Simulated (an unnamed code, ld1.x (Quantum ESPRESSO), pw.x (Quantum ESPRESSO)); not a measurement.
From atom to crystal: TM potential for tungsten (W)

ld1.x (Quantum ESPRESSO) 7.5 input, shortened:

```
&input
   title='W', zed=74., rel=1, dft='PBE', iswitch=3,
   config='[Xe] 4f14 5d4 6s2 6p0'
 /
 &inputp
   pseudotype=2, tm=.true., lloc=0,
   nlcc=.true., rcore=1.50
 /
3
6P  2  1   0.00   0.00  2.60  2.60  0.0
5D  3  2   4.00   0.00  1.80  1.80  0.0
6S  1  0   2.00   0.00  2.45  2.45  0.0
 &test
   configts(1)='5d4 6s2 6p0'
 /
```

Crystal test: sc W in pw.x 7.5, no spin, 12³ k-points, Fermi–Dirac smearing 0.01 Ry, cutoffs 50/200 Ry. The reference is all-electron LAPW (unnamed code) with the same functional, mesh and smearing; V0 and B0 come from Birch–Murnaghan fits to the pressures at five volumes. Errors are pseudo minus all-electron; Δ is the rms difference of the E(V) curves that follow from these fits, minima aligned, over ±6 % about the mean V0. Mesh and smearing are coarse, so the numbers serve the comparison and aren't converged zero-temperature values; the lattice is a test structure that the element need not adopt.

```json
{"V (Å³/atom)": "17.612", "P all-electron (GPa)": "9.79", "P pseudo (GPa)": "17.63"}
{"V (Å³/atom)": "18.076", "P all-electron (GPa)": "3.46", "P pseudo (GPa)": "10.58"}
{"V (Å³/atom)": "18.539", "P all-electron (GPa)": "-2.09", "P pseudo (GPa)": "4.38"}
{"V (Å³/atom)": "19.002", "P all-electron (GPa)": "-6.95", "P pseudo (GPa)": "-1.08"}
{"V (Å³/atom)": "19.466", "P all-electron (GPa)": "-11.21", "P pseudo (GPa)": "-5.87"}
```

All-electron: a0 = 2.638 Å (V0 = 18.36 Å³/atom), B0 = 216.4 GPa.

Pseudopotential: mean pressure error (GPa): +6.52; a0 (Å): 2.664; a0 error (%): +0.99; B0 error (%): -1.1; Δ (meV/atom): 25.9. This is a poor potential for the solid.

Problem. At the middle volume, how do free energy and pressure move when the wave cutoff is lowered (ecutrho kept at four times it)?

Solution.

| cutoff (Ry) | shift of F (meV/atom) | shift of P (GPa) |
| --- | --- | --- |
| 22 | +966.6 | -35.83 |
| 30 | +59.8 | -3.69 |
| 40 | +2.2 | +0.16 |

The run at the middle volume (84 k-points, 6 iterations) took about 8.8 s on one core of a shared host (Neoverse-N1, 64 threads, 124 GiB, load 58).
